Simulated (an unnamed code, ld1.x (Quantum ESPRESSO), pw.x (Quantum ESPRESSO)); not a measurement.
# pw.x on fcc Rb: one setting changed

Potential: PAW, ld1.x (Quantum ESPRESSO) 7.5, LDA (PW92); core [Ar] 3d10, reference 4s2 4p6 5s1 5p0; waves: 4s (bound): rcut 1.90, rcutus 2.40 bohr; 5s (bound): rcut 1.90, rcutus 2.40 bohr; 4p (bound): rcut 2.45, rcutus 2.95 bohr; 5p (bound, empty): rcut 2.45, rcutus 2.95 bohr; 4d channel at 0.3 Ry: rcut 2.60, rcutus 2.80 bohr; local part: all-electron potential smoothed inside 2.90 bohr (lloc = -2); core correction: a·sin(br)/r model core inside 1.45 bohr; augmentation: PSQ, inside the norm-conserving radii.

The reference run (k-mesh 9³, cutoffs 40/320 Ry, Fermi–Dirac 0.01 Ry, mixing_beta 0.4, conv_thr 1e-9, no spin) gives -0.01 GPa at 78.234 Å³/atom, where all-electron LAPW gives -0.01 GPa. This run, with its own iteration cap, changes ecutwfc to 5, a wrong or extreme entry chosen on purpose.

```
&control
  calculation='scf', prefix='x', pseudo_dir='./', outdir='./tmp', tstress=.true., disk_io='none'
/
&system
  ibrav=0, nat=1, ntyp=1, ecutwfc=5, ecutrho=320, nbnd=12,
  occupations='smearing', smearing='fd', degauss=0.01
/
&electrons
  conv_thr=1e-09, mixing_beta=0.4, electron_maxstep=70
/
ATOMIC_SPECIES
Rb 1.0 Rb.UPF
CELL_PARAMETERS angstrom
  0.00000000 3.39459927 3.39459927
  3.39459927 0.00000000 3.39459927
  3.39459927 3.39459927 0.00000000
ATOMIC_POSITIONS crystal
Rb 0.0000 0.0000 0.0000
K_POINTS automatic
9 9 9 0 0 0
```

```bash
pw.x < Rb.scf.in > Rb.scf.out
```

Task: How does the run end?

Result: It converges in 7 iterations; the free energy moves by +3.54 eV/atom and the pressure by -18.80 GPa. The result is not a property of the crystal.

```
Message from routine setup:
     using ibrav=0 with symmetry is DISCOURAGED, use correct ibrav instead
     lattice parameter (alat)  =       9.0720  a.u.
     unit-cell volume          =     527.9492 (a.u.)^3
     number of electrons       =         9.00
     number of Kohn-Sham states=           12
     kinetic-energy cutoff     =       5.0000  Ry
     charge density cutoff     =     320.0000  Ry
     scf convergence threshold =      1.0E-09
     Exchange-correlation= SLA  PW   NOGX NOGC
     number of k points=    35  Fermi-Dirac smearing, width (Ry)=  0.0100
     iteration #  1     ecut=     5.00 Ry     beta= 0.40
     total energy              =    -232.44822780 Ry
     estimated scf accuracy    <       0.07202507 Ry
     iteration #  2     ecut=     5.00 Ry     beta= 0.40
     total energy              =    -232.44015493 Ry
     estimated scf accuracy    <       0.01796089 Ry
     iteration #  3     ecut=     5.00 Ry     beta= 0.40
     total energy              =    -232.44202331 Ry
     estimated scf accuracy    <       0.00014005 Ry
     iteration #  4     ecut=     5.00 Ry     beta= 0.40
     total energy              =    -232.44203089 Ry
     estimated scf accuracy    <       0.00000460 Ry
     iteration #  5     ecut=     5.00 Ry     beta= 0.40
     total energy              =    -232.44203213 Ry
     estimated scf accuracy    <       0.00000048 Ry
     iteration #  6     ecut=     5.00 Ry     beta= 0.40
     total energy              =    -232.44203242 Ry
     estimated scf accuracy    <          6.8E-09 Ry
     iteration #  7     ecut=     5.00 Ry     beta= 0.40
     the Fermi energy is     2.8384 ev
!    total energy              =    -232.44203256 Ry
     estimated scf accuracy    <          2.2E-10 Ry
     smearing contrib. (-TS)   =      -0.00393291 Ry
     The total energy is F=E-TS. E is the sum of the following terms:
     one-electron contribution =     -22.18333741 Ry
     hartree contribution      =      12.69372276 Ry
     xc contribution           =      -7.83189433 Ry
     ewald contribution        =     -28.94635727 Ry
     one-center paw contrib.   =    -186.17023340 Ry
     convergence has been achieved in   7 iterations
          total   stress  (Ry/bohr**3)                   (kbar)     P=     -188.06
     Message from routine punch:
     Nothing written, as per user request (disk_io='none')
```

The run took about 3.6 s on one core of a shared host (Neoverse-V1, 32 threads, 247 GiB, load 12).
